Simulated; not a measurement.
**Cu-Os-Os-Cu stack of (111) layers: electron–phonon coupling and resistivity**

How good a conductor is Cu-Os-Os-Cu stack of (111) layers when only phonons scatter, and how much computing does the answer need?

Method: DFT PBE, scalar-relativistic, plane waves, PAW; PAW set soft_1.

### Step 1. Set-up

The cell holds 4 atoms: 2 Cu and 2 Os. Cell: a = 2.709 Å, b = 2.709 Å, c = 17.637 Å, α = 90.0°, β = 90.0°, γ = 120.0°. Vacuum lies along c.

### Step 2. Rough relaxation

The start is far from rest, so a relaxation with loose thresholds does the first part.

Contents of input.yaml:

```yaml
crystal:
  lattice:
    - [2.70946, 0.0, 0.0]
    - [-1.35473, 2.34646, 0.0]
    - [0.0, 0.0, 17.6368]
  atoms:
    - { symbol: Cu, position: [0.0, 0.0, 0.31184794] }
    - { symbol: Os, position: [0.33333333, 0.66666667, 0.43728265] }
    - { symbol: Os, position: [0.66666667, 0.33333333, 0.56271735] }
    - { symbol: Cu, position: [0.0, 0.0, 0.68815206] }
  periodic: [true, true, false]
kpoints:
  mp_grid: { grid: [9, 9, 1] }
hamiltonian:
  xc: pbe
  pseudopotentials: { kind: paw, paw: { folder: soft_1 } }
scf:
  occupations: { method: gaussian, width: 0.1 }
output:
  forces: true
  stress: true
  eigenvalues: true
relax:
  adjacent_minimum: "off"
  f_tol: 0.05
  max_steps: 80
  cell: { stress_2d_tol: 0.02 }
```

The run is started by

```bash
$ dft run input.yaml --threads 4 --pin off --max-ram 12288MiB --backend cpu --events-out ev --progress --plain --runs-dir out
```

Numbers of over 12 decimals in the logs are rounded to 6 here.

The log of the run:

```text
Warning: crystal.periodic: the lattice vector that does not repeat stood 0.000° off the slab's normal, 17.637 Å along it as the deck builds it. The run solves the slab on a vector along the normal, 37.074 Å long, with every atom where it was (on the deck's vector they left 11.00 Å outside them, and the widest stretch free of ions among them is 2.21 Å). A fractional position that the run reports is one of the run's ce [...]
The last accepted step is kept in <dir> (removed where the run ends without a failure and the disk answers)
crystal.periodic: the lattice vector that does not repeat stood 0.000° off the slab's normal, 17.637 Å along it as the deck builds it. The run solves the slab on a vector along the normal, 37.074 Å long, with every atom where it was (on the deck's vector they left 11.00 Å outside them, and the widest stretch free of ions among them is 2.21 Å). A fractional position that the run reports is one of the run's cell, which [...]
Engine: dft, aarch64-unknown-linux-gnu
Pseudopotentials: kind: paw
Pseudopotential: Cu, paw, valence charge 19, recommended cutoff 420 eV (normal), soft_1/Cu.paw
Pseudopotential: Os, paw, valence charge 16, recommended cutoff 420 eV (normal), soft_1/Os.paw
Functional definition: PBE
  parameter kappa = 0.804
  parameter beta = 0.066725
  exchange = pbe_x(kappa = kappa, mu = beta*pi^2/3)
  correlation = pbe_c(beta = beta)
Crystal: 4 atoms, lattice volume = 235.701 Å³
Basis set: ecut = 420 eV, 4653 PW (Γ), exchange–correlation on 40×40×500 points (8 copies of the dense FFT grid, shifted against one another)
Bands: 42, of which v1, the nominal top of the filled ones, is band 35 counted from 1 (34 counted from 0)
Symmetry: 12 space group operations
Space group: P-3m1 (ITA 164), of the structure as read, at distance tolerance 6.2e-5 Å
k-points: 12 of 81
Non-local potential: Cu, projectors of the file, l = 0: 3, l = 1: 2, l = 2: 3, l = 3: 1
Non-local potential: Os, projectors of the file, l = 0: 3, l = 1: 2, l = 2: 2, l = 3: 1
PAW form: soft (Blöchl's): semilocal exchange-correlation on the pseudo side does not see the compensation charge
PAW one-centre angular grid: Cu, 590 points (default); XC on 64 Gauss nodes
PAW one-centre angular grid: Os, 590 points (default); XC on 64 Gauss nodes
Initial density: superposition of atomic densities (neutral atoms: chi_scale 0, normalization atom)
Initial wavefunctions: pseudopotential atomic-orbital guess
Functional: x = pbe(κ = 0.804, μ = 0.219515), c = pbe(β = 0.066725)
SCF iter   1: F=—  HF=-36026.032291 eV  |F-HF|=—  |Δ(HF+E_count)|=         —  Δρ=2.22e-1  dr2=1.94e2  ethr=3.10e-3  ⟨swp⟩=17.2  Hψ=3897  notcnv=0
preconditioner: auto → LDOS  [metal: Δε(μ)=0.063 eV  Ē_g=5.776 eV  σ=0.100 eV  W_gap=0.34  n_scr=26 (ndim 8)  ℏωp=14.9 eV  f_vac=0.724  D(μ)=9.06/eV (n_scr^D=30)  β→1.0]
SCF iter   2: F=—  HF=-36024.122088 eV  |F-HF|=—  |Δ(HF+E_count)|=    1.91e0  Δρ=8.84e-2  dr2=2.89e1  ethr=3.10e-3  ⟨swp⟩=4.2  Hψ=1601  notcnv=0  defer=13
SCF iter   3: F=—  HF=-36022.086970 eV  |F-HF|=—  |Δ(HF+E_count)|=    2.04e0  Δρ=1.35e-1  dr2=5.74e1  ethr=3.10e-3  ⟨swp⟩=4.5  Hψ=1515  notcnv=0  defer=18
SCF iter   4: F=—  HF=-36019.862582 eV  |F-HF|=—  |Δ(HF+E_count)|=    2.22e0  Δρ=3.85e-2  dr2=5.73e0  ethr=3.10e-3  ⟨swp⟩=3.3  Hψ=1107  notcnv=0  defer=12
SCF iter   5: F=—  HF=-36020.075544 eV  |F-HF|=—  |Δ(HF+E_count)|=   2.13e-1  Δρ=1.25e-2  dr2=2.72e-1  ethr=3.10e-3  ⟨swp⟩=3.3  Hψ=789  notcnv=0  defer=12
SCF iter   6: F=—  HF=-36020.166305 eV  |F-HF|=—  |Δ(HF+E_count)|=   9.08e-2  Δρ=3.76e-3  dr2=9.00e-2  ethr=3.89e-4  ⟨swp⟩=3.4  Hψ=1149  notcnv=0  defer=16
SCF iter   7: F=—  HF=-36020.177980 eV  |F-HF|=—  |Δ(HF+E_count)|=   1.17e-2  Δρ=2.35e-3  dr2=2.31e-2  ethr=1.29e-4  ⟨swp⟩=2.9  Hψ=912  notcnv=0  defer=16
SCF iter   8: F=—  HF=-36020.176081 eV  |F-HF|=—  |Δ(HF+E_count)|=   1.90e-3  Δρ=1.50e-3  dr2=5.81e-3  ethr=3.30e-5  ⟨swp⟩=3.1  Hψ=849  notcnv=0  defer=16
SCF iter   9: F=—  HF=-36020.175897 eV  |F-HF|=—  |Δ(HF+E_count)|=   1.85e-4  Δρ=5.18e-4  dr2=6.03e-4  ethr=8.30e-6  ⟨swp⟩=3.1  Hψ=927  notcnv=0  defer=16
SCF iter  10: F=—  HF=-36020.175758 eV  |F-HF|=—  |Δ(HF+E_count)|=   1.39e-4  Δρ=1.46e-4  dr2=5.15e-5  ethr=8.61e-7  ⟨swp⟩=3.1  Hψ=974  notcnv=0  defer=16
SCF iter  11: F=—  HF=-36020.175701 eV  |F-HF|=—  |Δ(HF+E_count)|=   5.68e-5  Δρ=7.19e-5  dr2=1.65e-5  ethr=7.36e-8  ⟨swp⟩=3.6  Hψ=1143  notcnv=0  defer=16
SCF iter  12: F=—  HF=-36020.175701 eV  |F-HF|=—  |Δ(HF+E_count)|=   6.97e-7  Δρ=1.13e-5  dr2=1.16e-6  ethr=2.36e-8  ⟨swp⟩=2.2  Hψ=768  notcnv=0  defer=16
SCF iter  13: F=-36020.175701 eV  HF=-36020.175701 eV  |F-HF|=2.25e-8  |Δ(HF+E_count)|=   2.30e-7  Δρ=2.80e-6  dr2=4.22e-8  ethr=1.43e-10  ⟨swp⟩=18.2  Hψ=3996  notcnv=0
SCF 1 converged in 13 iterations: F = -36020.175701 eV  dr2 = 4.22e-8
  greatest PAW one-centre occupation: 1.000 electrons in one spin orbital (limit 2), on the Os atom at site 2 (counted from 0), in its partial waves of l = 0
relax step   1: F+E_penalty+E_count = -36020.17570073 eV  Δ(F+E_penalty+E_count) = +0.000e0 eV  max|allowed force component| = 1.050e0 eV/Å  Δτ_max = 0.0000 Å  P = -7.734 N/m  Ω = 235.701 Å³  fix = [c, alpha, beta]  reactions: c -0.000 N/m  (13 SCF iters, dr2 threshold 1.00e-7 eV, accepted)
Crystal: 4 atoms, lattice volume = 227.899 Å³
Basis set: ecut = 420 eV, 4533 PW (Γ), exchange–correlation on 40×40×500 points (8 copies of the dense FFT grid, shifted against one another)
Initial density: handed on by an earlier stage of this run
Initial wavefunctions: those handed on with the density
SCF iter   1: F=—  HF=-36020.142998 eV  |F-HF|=—  |Δ(HF+E_count)|=         —  Δρ=3.06e-2  dr2=2.96e0  ethr=3.10e-3  ⟨swp⟩=15.1  Hψ=3091  notcnv=0
preconditioner: auto → LDOS  [metal: Δε(μ)=0.082 eV  Ē_g=6.491 eV  σ=0.100 eV  W_gap=0.41  n_scr=26 (ndim 8)  ℏωp=15.2 eV  f_vac=0.736  D(μ)=4.33/eV (n_scr^D=20)  β→1.0]
SCF iter   2: F=—  HF=-36020.087062 eV  |F-HF|=—  |Δ(HF+E_count)|=   5.59e-2  Δρ=1.98e-2  dr2=1.46e0  ethr=3.10e-3  ⟨swp⟩=3.4  Hψ=1121  notcnv=0  defer=21
SCF iter   3: F=—  HF=-36019.923725 eV  |F-HF|=—  |Δ(HF+E_count)|=   1.63e-1  Δρ=8.64e-3  dr2=1.38e-1  ethr=2.09e-3  ⟨swp⟩=3.5  Hψ=1035  notcnv=0  defer=21
SCF iter   4: F=—  HF=-36019.917165 eV  |F-HF|=—  |Δ(HF+E_count)|=   6.56e-3  Δρ=1.87e-3  dr2=1.90e-2  ethr=1.96e-4  ⟨swp⟩=3.4  Hψ=1190  notcnv=0  defer=21
SCF iter   5: F=—  HF=-36019.915938 eV  |F-HF|=—  |Δ(HF+E_count)|=   1.23e-3  Δρ=9.08e-4  dr2=2.43e-3  ethr=2.72e-5  ⟨swp⟩=3.1  Hψ=1039  notcnv=0  defer=21
[...]
SCF iter  13: F=-36020.269861 eV  HF=-36020.269861 eV  |F-HF|=1.24e-10  |Δ(HF+E_count)|=  2.69e-10  Δρ=1.14e-8  dr2=1.99e-13  ethr=1.00e-12  ⟨swp⟩=7.4  Hψ=2840  notcnv=0
SCF iter  14: F=-36020.269861 eV  HF=-36020.269861 eV  |F-HF|=1.82e-10  |Δ(HF+E_count)|=  1.38e-10  Δρ=5.97e-9  dr2=5.50e-14  ethr=1.00e-12  ⟨swp⟩=7.2  Hψ=2702  notcnv=0
SCF 3 converged in 14 iterations: F = -36020.269861 eV  dr2 = 5.50e-14
relax step   3: F+E_penalty+E_count = -36020.26986122 eV  Δ(F+E_penalty+E_count) = -9.416e-2 eV  max|allowed force component| = 3.713e-1 eV/Å  Δτ_max = 0.0487 Å  P = -1.765 N/m  Ω = 232.236 Å³  energy of the carried Pulay correction = +5.664e-4 eV  fix = [c, alpha, beta]  reactions: c -0.000 N/m  (14 SCF iters, accepted)
[...]
relax step   4: F+E_penalty+E_count = -36020.27730734 eV  Δ(F+E_penalty+E_count) = -7.446e-3 eV  max|allowed force component| = 5.251e-2 eV/Å  Δτ_max = 0.0208 Å  P = +0.421 N/m  Ω = 231.335 Å³  energy of the carried Pulay correction = +7.150e-4 eV  fix = [c, alpha, beta]  reactions: c +0.000 N/m  (7 SCF iters, dr2 threshold 4.00e-7 eV, accepted)
[...]
relax step   5: F+E_penalty+E_count = -36020.27757706 eV  Δ(F+E_penalty+E_count) = -2.697e-4 eV  max|allowed force component| = 2.851e-3 eV/Å  Δτ_max = 0.0051 Å  P = +0.031 N/m  Ω = 231.485 Å³  energy of the carried Pulay correction = +6.903e-4 eV  fix = [c, alpha, beta]  reactions: c +0.000 N/m  (6 SCF iters, dr2 threshold 1.72e-7 eV, accepted)
[...]
relax step   6: F+E_penalty+E_count = -36020.27757404 eV  Δ(F+E_penalty+E_count) = +3.023e-6 eV  max|allowed force component| = 5.446e-4 eV/Å  Δτ_max = 0.0002 Å  P = +0.009 N/m  Ω = 231.511 Å³  energy of the carried Pulay correction = +6.860e-4 eV  fix = [c, alpha, beta]  reactions: c +0.000 N/m  (6 SCF iters, dr2 threshold 8.82e-10 eV, accepted)
[...]
relax step   7: F+E_penalty+E_count = -36020.27684838 eV  Δ(F+E_penalty+E_count) = +7.257e-4 eV  max|allowed force component| = 2.901e-4 eV/Å  Δτ_max = 0.0000 Å  P = +0.022 N/m  Ω = 231.511 Å³  fix = [c, alpha, beta]  reactions: c +0.000 N/m  stress off target by 2.17e-2 N/m on what of the cell is left free  SCF on the basis re-selected at this cell (its energy is not comparable with the rows above)  (11 SCF iters)
[...]
relax step   8: F+E_penalty+E_count = -36020.27684518 eV  Δ(F+E_penalty+E_count) = +3.208e-6 eV  max|allowed force component| = 4.105e-5 eV/Å  Δτ_max = 0.0001 Å  P = -0.000 N/m  Ω = 231.531 Å³  energy of the carried Pulay correction = -3.567e-6 eV  fix = [c, alpha, beta]  reactions: c -0.000 N/m  (6 SCF iters, dr2 threshold 4.26e-10 eV, accepted)
iter 1 solved again at ethr=3.05e-7 eV; its pass at ethr=3.10e-3 eV (dr2=2.14e-4 eV) is discarded
SCF iter   1: F=—  HF=-36020.276912 eV  |F-HF|=—  |Δ(HF+E_count)|=         —  Δρ=1.01e-6  dr2=2.47e-9  ethr=3.05e-7  ⟨swp⟩=6.4  Hψ=6252  notcnv=0
eigensolver tolerance schedule: the retry pair's looser diagonalisation over-reported the residual by 86489.16 of it (diagonalisation noise at an unbounded share of the residual, at the tolerance the schedule requests for it); recorded, not acted on — ethr = c·dr2/N_el stays at c = 1.0e-1
SCF iter   2: F=—  HF=-36020.276859 eV  |F-HF|=—  |Δ(HF+E_count)|=   5.30e-5  Δρ=3.32e-6  dr2=1.57e-8  ethr=3.53e-12  ⟨swp⟩=8.6  Hψ=2815  notcnv=0
SCF iter   3: F=—  HF=-36020.276859 eV  |F-HF|=—  |Δ(HF+E_count)|=   1.34e-8  Δρ=1.92e-6  dr2=5.20e-9  ethr=3.53e-12  ⟨swp⟩=3.8  Hψ=1222  notcnv=0
SCF iter   4: F=—  HF=-36020.276859 eV  |F-HF|=—  |Δ(HF+E_count)|=   9.25e-9  Δρ=2.96e-7  dr2=9.01e-11  ethr=3.53e-12  ⟨swp⟩=3.8  Hψ=1221  notcnv=0
SCF iter   5: F=—  HF=-36020.276859 eV  |F-HF|=—  |Δ(HF+E_count)|=   6.21e-9  Δρ=1.33e-7  dr2=2.36e-11  ethr=1.00e-12  ⟨swp⟩=2.3  Hψ=685  notcnv=0
SCF iter   6: F=—  HF=-36020.276859 eV  |F-HF|=—  |Δ(HF+E_count)|=  6.18e-10  Δρ=6.84e-8  dr2=1.24e-11  ethr=1.00e-12  ⟨swp⟩=1.5  Hψ=596  notcnv=0
SCF iter   7: F=—  HF=-36020.276859 eV  |F-HF|=—  |Δ(HF+E_count)|=  3.64e-11  Δρ=2.51e-8  dr2=3.82e-12  ethr=1.00e-12  ⟨swp⟩=14.5  Hψ=4143  notcnv=0
SCF iter   8: F=-36020.276859 eV  HF=-36020.276859 eV  |F-HF|=6.55e-11  |Δ(HF+E_count)|=  6.55e-11  Δρ=1.22e-8  dr2=4.98e-13  ethr=1.00e-12  ⟨swp⟩=8.1  Hψ=2652  notcnv=0
SCF 9 converged in 8 iterations: F = -36020.276859 eV  dr2 = 4.98e-13
relax step   9: F+E_penalty+E_count = -36020.27685907 eV  Δ(F+E_penalty+E_count) = -1.389e-5 eV  max|allowed force component| = 4.495e-5 eV/Å  Δτ_max = 0.0000 Å  P = -0.000 N/m  Ω = 231.531 Å³  fix = [c, alpha, beta]  reactions: c -0.000 N/m  stress off target by 2.86e-4 N/m on what of the cell is left free  SCF on the basis re-selected at this cell (its energy is not comparable with the rows above)  (8 SCF iters)
basis re-selected at this cell: Δ(F+E_penalty+E_count) = -1.389e-5 eV, ΔP = -0.000 N/m vs the last step (what re-selecting the basis moved, of the pressure what is left beyond the Pulay correction that the steps carried, after the strain that the cell walked since its last selection, with what the two solves' SCF thresholds leave and, on support functions, any second-order correction that the steps lacked; it is no m [...]
SCF converged after 8 iterations
Free energy (F): -36020.276859 eV
Harris-Foulkes:  -36020.276859 eV  (|F-HF|=6.55e-11)
Internal energy: -36020.259790 eV  (E = F + TS)
E sigma→0 (E₀):  -36020.268324 eV
Entropy (-TS):   -0.017069 eV (-4.267 meV/atom)
Fermi energy:    -4.840222 eV
--- Per-component energies (eV) ---
  E_band       = -2632.316393
  E_kinetic    = 1503.788386
  E_local      = -462670.309706  (includes V_loc(G=0)·N_el)
  E_nonlocal   = 2178.085031
  E_hartree    = 229505.994858
  E_xc         = -602.506337
  E_vxc        = -666.218952  (∫ρ·V_xc dr)
  E_paw        = -21728.395735  (= ΣΔE_a)
  E_vpaw       = -1989.653571  (= ΣTr[D̂ρ^β])
  E_aug_tail   = 0.002905  (compensation charges beyond the density's cutoff)
  E_ewald      = 215793.080809
  E_smearing   = -0.017069  (= −TS)
  E_closure    = 0.000000  (closes the sum)
  Σ components = -36020.276859   (vs F -36020.276859, Δ=0.00e0)
--- Forces (eV/Å), atoms counted from 1 ---
  atom   1  Cu     0.00000000     0.00000000    -0.00004495
  atom   2  Os    -0.00000000     0.00000000     0.00001997
  atom   3  Os     0.00000000    -0.00000000    -0.00001997
  atom   4  Cu     0.00000000    -0.00000000     0.00004495
  max |Σ_I F_I| component: 2.31e-18 eV/Å
--- 2D stress c σ (N/m, compression-positive) ---
       -0.000286       0.000000      -0.000000
        0.000000      -0.000286       0.000000
       -0.000000       0.000000      -0.000000
  P = ½ c Tr σ = -0.0003 N/m
--- Band table (eV; the first three rows and the last of 12) ---
  k-point 0: bands = [... 31 lower, -6.5899, -6.5899, -6.4555, -6.4555, -5.4860, -4.7873, -4.7873, -4.5431, ... 3 higher]
  k-point 1: bands = [... 31 lower, -6.7367, -6.7201, -6.6287, -6.3933, -5.5658, -4.9436, -4.9171, -4.2574, ... 3 higher]
  k-point 2: bands = [... 31 lower, -6.7661, -6.6089, -6.3836, -5.8940, -5.7966, -4.7628, -4.4224, -3.0778, ... 3 higher]
  k-point 11: bands = [... 31 lower, -6.2974, -6.1842, -5.0493, -3.8347, -3.8347, -0.1145, -0.1145, 0.2765, ... 3 higher]
--- Relaxed structure (7 steps of the walk, 6 accepted, 2 SCFs on fresh bases) ---
  F+E_penalty+E_count = -36020.27685907 eV   max|allowed force component| = 4.495e-5 eV/Å   (the final SCF, on the basis selected at the relaxed cell)
  cell:  # Å, volume = 231.5310 Å³
    - [2.685387, 0.0, 0]
    - [-1.342693, 2.325613, 0]
    - [0, 0, 37.073601007232]
  atoms:
    - { symbol: Cu, position: [3.56405405623786e-18, 1.0183011589251094e-18, 0.150095] }
    - { symbol: Os, position: [0.333333, 0.666667, 0.209340] }
    - { symbol: Os, position: [0.666667, 0.333333, 0.266384] }
    - { symbol: Cu, position: [-3.56405405623786e-18, -1.0183011589251094e-18, 0.325629] }
```

It took 27 s on 4 threads of Arm Neoverse V1, shared host; peak memory 0.65 GiB; 1.7 min of CPU time.

Step by step:

| step | energy less that of the first step (eV) | largest force component (eV/Å) | volume (Å³) |
| --- | --- | --- | --- |
| 1 | 0.0000 | 1.0497 | 235.70 |
| 2 | 0.2574 | 3.3283 | 227.90 |
| 3 | -0.0942 | 0.3713 | 232.24 |
| 4 | -0.1016 | 0.0525 | 231.34 |
| 5 | -0.1019 | 0.0029 | 231.48 |
| 6 | -0.1019 | 0.0005 | 231.51 |
| 7* | -0.1011 | 0.0003 | 231.51 |
| 8 | -0.1011 | 0.0000 | 231.53 |
| 9* | -0.1012 | 0.0000 | 231.53 |

Relaxation steps marked * repeat the geometry before them on a plane-wave basis chosen anew for their cell, so energy and pressure can jump there. Relaxation step 2 was tried and not accepted.

The run keeps the 12 symmetry operations that it works with, so distortions that break them were not tested.

| cell as run | before | after | change |
| --- | --- | --- | --- |
| a (Å) | 2.709 | 2.685 | -0.9 % |
| b (Å) | 2.709 | 2.685 | -0.9 % |

The atoms that moved most (Å, along periodic axes as changes of fractional coordinates times the final cell, across vacuum about the mean position):

| atom | dx | dy | dz | length |
| --- | --- | --- | --- | --- |
| Cu4 | 0.000 | 0.000 | -0.065 | 0.065 |
| Cu1 | 0.000 | 0.000 | 0.065 | 0.065 |
| Os2 | 0.000 | 0.000 | 0.049 | 0.049 |
| Os3 | 0.000 | 0.000 | -0.049 | 0.049 |

Final coordinates:

```xyz
4
Lattice="2.6854 0.0000 0.0000 -1.3427 2.3256 0.0000 0.0000 0.0000 37.0736" Properties=species:S:1:pos:R:3
Cu    0.0000    0.0000    5.5646
Os    0.0000    1.5504    7.7610
Os    1.3427    0.7752    9.8758
Cu    0.0000    0.0000   12.0722
```

This step gave:

```yaml
metallic_on_mesh: yes
gap_on_the_k_mesh: 0 eV
```

The relaxation ends with a largest force component of 4.5e-5 eV/Å.

### Step 3. Relaxation

The structure is brought to rest under this functional.

input.yaml, the sections that differ from step 2:

```yaml
crystal:
  lattice:
    - [2.6853868605, 0.0, 0.0]
    - [-1.3426934302, 2.3256132401, 0.0]
    - [0.0, 0.0, 37.0736010072]
  atoms:
    - { symbol: Cu, position: [0.0, 0.0, 0.1500950838] }
    - { symbol: Os, position: [0.3333333333, 0.6666666667, 0.2093399148] }
    - { symbol: Os, position: [0.6666666667, 0.3333333333, 0.2663840376] }
    - { symbol: Cu, position: [0.0, 0.0, 0.3256288686] }
  periodic: [true, true, false]
kpoints:
  mp_grid: { grid: [12, 12, 1] }
relax:
  adjacent_minimum: "off"
  f_tol: 0.005
  max_steps: 80
  cell: { stress_2d_tol: 0.02 }
# hamiltonian, scf, output: as in step 2
```

The log of the run:

```text
[the first part of the log is left out]
  E_vpaw       = -1990.844860  (= ΣTr[D̂ρ^β])
  E_aug_tail   = 0.002915  (compensation charges beyond the density's cutoff)
  E_ewald      = 215988.683265
  E_smearing   = -0.014519  (= −TS)
  E_closure    = -0.000000  (closes the sum)
  Σ components = -36020.286437   (vs F -36020.286437, Δ=0.00e0)
--- Forces (eV/Å), atoms counted from 1 ---
  atom   1  Cu    -0.00000000    -0.00000000    -0.00077645
  atom   2  Os     0.00000000    -0.00000000     0.00093827
[...]
P = ½ c Tr σ = -0.0017 N/m
--- Band table (eV; the first three rows and the last of 19) ---
[...]
--- Relaxed structure (4 steps of the walk, 4 accepted, 1 SCFs on fresh bases) ---
[...]
cell:  # Å, volume = 231.0302 Å³
    - [2.682481, -2.8836308071138772e-11, 0]
    - [-1.341241, 2.323097, 0]
    - [0, 0, 37.0736010072]
  atoms:
    - { symbol: Cu, position: [0, -2.8341688153925493e-19, 0.149838] }
    - { symbol: Os, position: [0.333333, 0.666667, 0.209269] }
    - { symbol: Os, position: [0.666667, 0.333333, 0.266455] }
    - { symbol: Cu, position: [0, 2.834168815392548e-19, 0.325886] }
```

The job ended after 21 s (4 threads; peak memory 0.69 GiB).

Relaxation path:

| step | energy less that of the first step (eV) | largest force component (eV/Å) | volume (Å³) |
| --- | --- | --- | --- |
| 1 | 0.0000 | 0.0404 | 231.53 |
| 2 | -0.0003 | 0.0863 | 230.99 |
| 3 | -0.0006 | 0.0084 | 231.03 |
| 4 | -0.0006 | 0.0010 | 231.03 |
| 5 | -0.0005 | 0.0009 | 231.03 |

The log counts 1 steps on a newly chosen plane-wave basis, not all of them marked here; energy and pressure can jump at such steps.

| cell as run | before | after | change |
| --- | --- | --- | --- |
| a (Å) | 2.685 | 2.682 | -0.1 % |
| b (Å) | 2.685 | 2.682 | -0.1 % |

Final coordinates:

```cif
data_structure
_symmetry_space_group_name_H-M 'P 1'
_symmetry_Int_Tables_number 1
_cell_length_a 2.6825
_cell_length_b 2.6825
_cell_length_c 37.0736
_cell_angle_alpha 90.000
_cell_angle_beta 90.000
_cell_angle_gamma 120.000
_cell_volume 231.03
loop_
_atom_site_label
_atom_site_type_symbol
_atom_site_fract_x
_atom_site_fract_y
_atom_site_fract_z
_atom_site_occupancy
Cu1 Cu 0.00000 0.00000 0.14984 1
Os2 Os 0.33333 0.66667 0.20927 1
Os3 Os 0.66667 0.33333 0.26646 1
Cu4 Cu 0.00000 0.00000 0.32589 1
```

(Part 1 of 4 ends here.)

[Logs are printed without paths, hosts, clocks, repeated set-up lines and the standing remarks that a program may print on its own settings, such as how far it seeks lower states.]

[Hosts, paths, dates, database ids (printed as entryN), source tags and the programs' standing remarks are cut or masked in the printed files.]
